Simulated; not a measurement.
All numbers below come from DFT PBE, scalar-relativistic, plane waves, PAW. Settings: cutoff 420 eV, Γ-centred meshes spaced at most about 0.3 Å⁻¹, and about 0.25 Å⁻¹ or finer for metals (2π included), Gaussian smearing. No spin polarisation.

These are static total energies at zero pressure.

Problem. Which of these relaxed structures of In2GaAs3 is the lowest in energy?
A.

```cif
data_structure
_symmetry_space_group_name_H-M 'I-4m2'
_symmetry_Int_Tables_number 119
_cell_length_a 4.2633
_cell_length_b 4.2633
_cell_length_c 18.2039
_cell_angle_alpha 90.000
_cell_angle_beta 90.000
_cell_angle_gamma 90.000
_cell_volume 330.86
loop_
_atom_site_label
_atom_site_type_symbol
_atom_site_symmetry_multiplicity
_atom_site_Wyckoff_symbol
_atom_site_fract_x
_atom_site_fract_y
_atom_site_fract_z
_atom_site_occupancy
In1 In 4 e 0.00000 0.00000 0.33711 1
Ga1 Ga 2 a 0.00000 0.00000 0.00000 1
As1 As 2 d 0.50000 0.00000 0.25000 1
As2 As 4 f 0.00000 0.50000 0.07519 1
```

B.

```cif
data_structure
_symmetry_space_group_name_H-M 'R-3m:H'
_symmetry_Int_Tables_number 166
_cell_length_a 5.7536
_cell_length_b 5.7536
_cell_length_c 16.1055
_cell_angle_alpha 90.000
_cell_angle_beta 90.000
_cell_angle_gamma 120.000
_cell_volume 461.72
loop_
_atom_site_label
_atom_site_type_symbol
_atom_site_symmetry_multiplicity
_atom_site_Wyckoff_symbol
_atom_site_fract_x
_atom_site_fract_y
_atom_site_fract_z
_atom_site_occupancy
In1 In 6 c 0.00000 0.00000 0.81595 1
Ga1 Ga 3 a 0.00000 0.00000 0.00000 1
As1 As 9 e 0.50000 0.00000 0.00000 1
```

C.

```cif
data_structure
_symmetry_space_group_name_H-M 'P-62m'
_symmetry_Int_Tables_number 189
_cell_length_a 5.6236
_cell_length_b 5.6236
_cell_length_c 9.2669
_cell_angle_alpha 90.000
_cell_angle_beta 90.000
_cell_angle_gamma 120.000
_cell_volume 253.80
loop_
_atom_site_label
_atom_site_type_symbol
_atom_site_symmetry_multiplicity
_atom_site_Wyckoff_symbol
_atom_site_fract_x
_atom_site_fract_y
_atom_site_fract_z
_atom_site_occupancy
In1 In 2 e 0.00000 0.00000 0.29574 1
Ga1 Ga 1 a 0.00000 0.00000 0.00000 1
As1 As 3 f 0.43725 0.00000 0.00000 1
```

D.

```cif
data_structure
_symmetry_space_group_name_H-M 'P3m1'
_symmetry_Int_Tables_number 156
_cell_length_a 4.2614
_cell_length_b 4.2614
_cell_length_c 21.0948
_cell_angle_alpha 90.000
_cell_angle_beta 90.000
_cell_angle_gamma 120.000
_cell_volume 331.75
loop_
_atom_site_label
_atom_site_type_symbol
_atom_site_symmetry_multiplicity
_atom_site_Wyckoff_symbol
_atom_site_fract_x
_atom_site_fract_y
_atom_site_fract_z
_atom_site_occupancy
In1 In 1 b 0.33333 0.66667 0.66414 1
In2 In 1 b 0.33333 0.66667 0.00860 1
In3 In 1 c 0.66667 0.33333 0.49194 1
In4 In 1 c 0.66667 0.33333 0.83635 1
Ga1 Ga 1 b 0.33333 0.66667 0.32797 1
Ga2 Ga 1 c 0.66667 0.33333 0.17239 1
As1 As 1 b 0.33333 0.66667 0.13595 1
As2 As 1 b 0.33333 0.66667 0.44656 1
As3 As 1 b 0.33333 0.66667 0.79086 1
As4 As 1 c 0.66667 0.33333 0.29154 1
As5 As 1 c 0.66667 0.33333 0.61869 1
As6 As 1 c 0.66667 0.33333 0.96300 1
```

Solution. A. The next of these, D, lies 17 meV/atom higher. Forms: A I-4m2; D P3m1; B R-3m; C P-62m. Counting As atoms around Ga and In (those within 1.25 times the shortest such distance or 1.15 times the sum of covalent radii; a plus sign parts nearer from farther groups; the shortest distance is added where it is long for a bond): A has In 4, Ga 4; D has In 4, Ga 4; B has In 3, Ga 6 from 2.9 Å; C has In 3+3 from 3.7 Å, Ga 3. Origin: A, reached from a Materials Project cell, among other starts; B, C and D, invented. The lowest form computed isn't among them: it has In and Ga ordered on zinc blende sites, space group Imm2 (No. 44), 27.5 Å³/atom and lies 7 meV/atom below the best shown.

For metals, differences of a few meV/atom aren't resolved. No dispersion correction is applied, so the spacing and binding between layers, chains or molecules are poorly described (P-62m), and this can change margins and order among such cells. Cells relaxed within their symmetry can be saddle points. Some structure types and database cells were kept out of the candidates from the start, so a known form may be missing.
